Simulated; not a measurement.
**What strain does to KScO2 (ordering on rocksalt)**

KScO2 as one 4-atom ordering (R-3m) on the rocksalt lattice, relaxed with r2SCAN. It is trigonal, R-3m (No. 166); a = 3.213 Å, c = 18.315 Å in the conventional setting, 13.65 Å³ an atom. K has 6 O at 2.70 Å; Sc has 6 O at 2.15 Å; O has 3 Sc at 2.15 Å and 3 K at 2.70 Å.

The axes x, y and z are those of this cell:
```
CELL_PARAMETERS angstrom
1.60661 0.92758 6.10491
-1.60661 0.92758 6.10491
0.00000 -1.85515 6.10491
ATOMIC_POSITIONS crystal
K 0.00000 0.00000 0.00000
Sc 0.50000 0.50000 0.50000
O 0.22597 0.22597 0.22597
O 0.77403 0.77403 0.77403
```

Unstrained: The PBE gap is indirect, 3.681 eV (Γ to F), below the direct gap of 4.164 eV at F. With r2SCAN the valence top lies at Γ and the conduction bottom at F, 4.181 eV higher; the smallest vertical gap, at F, is 4.664 eV. The HSE06 gap is indirect, 5.362 eV (Γ to F), below the direct gap of 5.894 eV at F. Meshes: PBE 10×10×10, r2SCAN 10×10×10, HSE06 6×6×6. Strains are changes of length per length. After each strain the atoms were relaxed again with r2SCAN within the symmetry that the strain leaves, so tilts or polar shifts that break it weren't tested; points keep the names that they have in the unstrained zone. The cell comes from a prototype generator: it can be a known phase or a hypothetical one. Spin polarisation is off.

Changes of the least gap in eV (an overlap counts as a negative gap):

| strain | volume change (%) | space group | PBE | r2SCAN | HSE06 | energy rise, r2SCAN (meV/atom) |
| --- | --- | --- | --- | --- | --- | --- |
| isotropic +1.0 % on every length | +3.0 | R-3m | -0.012 | -0.016 | -0.020 | 4.1 |
| epitaxial +1.0 % in the xy plane, free normal strain -0.40 % | +1.6 | R-3m | +0.004 | -0.001 | 0.000 | 2.4 |
| uniaxial -3.0 % along x | -3.0 | C2/m | -0.094 | -0.091 | -0.087 | 9.7 |
| uniaxial +1.5 % along z | +1.5 | R-3m | -0.021 | -0.020 | -0.025 | 2.0 |

Isotropic +1.0 % on every length. HSE06: the gap goes from 5.362 to 5.342 eV (-0.020 eV). Stress change with r2SCAN, compression positive: xx -3.23, yy -3.23, zz -2.71 GPa. For HSE06, dE_g/d ln V = -0.7 eV over this step.

Epitaxial +1.0 % in the xy plane, free normal strain -0.40 %. HSE06: the gap goes from 5.362 to 5.362 eV (0.000 eV); with r2SCAN the top three valence levels at Γ, grouped 2+1 from the top over 229 meV, become 2+1 over 185 meV. Stress change with r2SCAN, compression positive: xx -2.76, yy -2.76, zz +0.01 GPa.

Uniaxial -3.0 % along x, other directions held. HSE06: the gap goes from 5.362 to 5.275 eV (-0.087 eV); with r2SCAN the top three valence levels at Γ, grouped 2+1 from the top over 229 meV, become 1+1+1 over 338 meV. Stress change with r2SCAN, compression positive: xx +7.80, yy +2.08, zz +1.42, yz +0.35 GPa.

Uniaxial +1.5 % along z, other directions held. HSE06: the gap goes from 5.362 to 5.337 eV (-0.025 eV); with r2SCAN the top three valence levels at Γ, grouped 2+1 from the top over 229 meV, become 2+1 over 283 meV. Stress change with r2SCAN, compression positive: xx -0.56, yy -0.56, zz -3.06 GPa.

The splittings at Γ are without spin-orbit coupling, which regroups them where it is of like size or larger.

Wall time of the runs with 4 atoms in the input: PBE single point (5 runs), 2.4 to 5.4 s each; r2SCAN single point (5 runs), 5.5 to 11 s each; HSE06 single point (5 runs), 98 s to 2.1 min each. They ran on 2 threads (processor not recorded). Each time covers all that its run computed. The program was a development build.
